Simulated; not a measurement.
# Stability checks on a candidate for VO₂

It was reached by relaxing an invented guess, and it needn't be the stable form of this composition.

Level of theory: DFT PBE, scalar-relativistic, plane waves, PAW. The final run on the 3-atom cell used 420 eV, a Γ-centred 16×16×12 mesh, 0.10 eV smearing and collinear spin.

```xyz
3
Lattice="2.8311 0.0000 0.0000 0.0000 2.8311 0.0000 0.0000 0.0000 3.6996" Properties=species:S:1:pos:R:3 pbc="T T T"
V     0.0000    0.0000    0.1181
O     0.0000    0.0000    1.7842
O     1.4155    1.4155    3.6470
```

Energies over the elements count from the elements' standard structures at the same level (O₂ as a molecule), with no fitted energy shifts.

Problem. These tests were run: energy against the elements; phonons at Γ. What do they show?

Solution.

```tsv
test	result
energy against the elements	−2.17 eV/atom
phonons at Γ	lowest optical mode 246 cm⁻¹
```

It fails none of these tests. Other phases of the system weren't compared here, so this isn't yet thermodynamic stability. Phonons away from Γ weren't computed.

No Hubbard U is applied to the open shell of V. The run for the phonons used a 16×16×12 k mesh and Fermi–Dirac smearing of 0.15 eV.

Wall-clock times, where recorded: PBE single point (3 runs, 3 atoms), 1.6 to 7 s each; PBE phonon run, 2.2 min; PBE cell relaxation (3 atoms), 2.9 min. They ran on one thread of Intel Xeon Platinum 8375C (Ice Lake). Each time covers all that its run computed. The hosts were shared with other jobs. The program was a development build.
